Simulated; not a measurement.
This log comes from an electronic-structure code, run on ZrTiO4 on the sites of the anatase structure (relaxed group I-4m2). The cell was relaxed beforehand with r2SCAN.

The cell given to it:
```cif
data_structure
_symmetry_space_group_name_H-M 'P 1'
_symmetry_Int_Tables_number 1
_cell_length_a 5.7837
_cell_length_b 5.7837
_cell_length_c 5.7837
_cell_angle_alpha 140.641
_cell_angle_beta 140.641
_cell_angle_gamma 56.881
_cell_volume 77.17
loop_
_atom_site_label
_atom_site_type_symbol
_atom_site_fract_x
_atom_site_fract_y
_atom_site_fract_z
_atom_site_occupancy
Ti1 Ti 0.00000 0.00000 0.00000 1
Zr1 Zr 0.75000 0.25000 0.50000 1
O1 O 0.96404 0.46404 0.50000 1
O2 O 0.19347 0.19347 0.00000 1
O3 O 0.53596 0.03596 0.50000 1
O4 O 0.80653 0.80653 0.00000 1
```

The log, with set-up remarks and timings taken out:
```
scf.n_extra_bands = 5 over 24 filled bands (N_el = 48.0): the run solves 29 bands
Crystal: 6 atoms, lattice volume = 77.172 Å³
Basis set: ecut = 420 eV, 1549 PW (Γ), FFT grids on a1+a3, a2+a3, a3
Symmetry: 8 space group operations
Space group: I-4m2 (ITA 119)
k-points: 102 of 1000 (time reversal used)
preconditioner: auto → Resta (q_TF=auto, 2.521 Å⁻¹)  ε∞=5.0  [insulator: Δε(μ)=2.250 eV  σ=0.020 eV  ℏωp=26.1 eV]
SCF converged after 8 iterations
Free energy (F): -8962.574593 eV
Fermi energy:    8.563412 eV
--- Per-component energies (eV) ---
  E_band       = -391.847727
  E_kinetic    = 1310.670289
  E_local      = -3470.736562
  E_nonlocal   = 269.640864
  E_hartree    = 1290.064034
  E_xc         = -557.646061
  E_vxc        = -693.764909
  E_paw        = -4629.881212
  E_vpaw       = -387.796997
  E_ewald      = -3174.696028
--- Forces (eV/Å), atoms counted from 1 ---
  atom   1  Ti      0.00000      0.00000      0.00000
  atom   2  Zr      0.00000      0.00000      0.00000
  atom   3  O       0.00000      0.00000      0.02944
  atom   4  O       0.00000      0.00000      0.11682
  atom   5  O       0.00000      0.00000    -0.02944
  atom   6  O       0.00000      0.00000    -0.11682
--- Stress (GPa, compression-positive) ---
        3.451656       0.000000       0.000000
        0.000000       3.451656       0.000000
        0.000000       0.000000       3.853711
  P = ⅓ Tr σ = 3.5857 GPa (35.857 kbar)
--- Band table (eV; the first three rows and the last of 102) ---
  k-point 0: bands = […, 5.5651, 6.4232, 6.4232, 6.4242, 6.9619, 6.9619, 9.6848, 11.0477, 11.0477, 11.5174, …]
  k-point 1: bands = […, 5.6933, 6.2108, 6.2136, 6.4988, 6.5840, 7.0293, 9.9977, 10.8039, 10.8603, 11.8228, …]
  k-point 2: bands = […, 5.5044, 5.7227, 5.8380, 5.9753, 6.6699, 7.1741, 10.4361, 10.6112, 10.8317, 12.3289, …]
  k-point 101: bands = […, 5.7440, 6.2133, 6.2133, 6.3115, 7.2117, 7.2117, 9.7660, 11.0165, 11.0165, 11.3942, …]
```

**Question.** Reconstruct the input, leaving the band path aside.

**Answer.**
```yaml
crystal:
  # lattice and atoms as above
kpoints:
  mp_grid: { grid: [10, 10, 10] }
hamiltonian:
  xc: pbe
scf:
  occupations: { method: fermi_dirac, width: 0.02 }
  n_extra_bands: 5
output:
  forces: true
  stress: true
  eigenvalues: true
```
There is no exchange loop, so no exact exchange. The compression on the r2SCAN cell fits PBE, which tends to larger cells. A single point prints forces and stress when the output block asks for them. Close relatives of this functional can't be ruled out from these lines alone. Keys that aren't typed take their defaults; thresholds and the kind of smearing can't be read off these lines.

Command: `dft run input.yaml --threads 4 --pin off --max-ram 6451MiB --backend cpu --events-out ev --progress --plain --runs-dir out`. It took 8.2 s on 4 threads of Arm Neoverse V2, on a shared host, load about 0.3 per core; peak host memory 0.48 GiB.

The cell comes from a prototype generator: it can be a known phase or a hypothetical one. Spin polarisation is off.
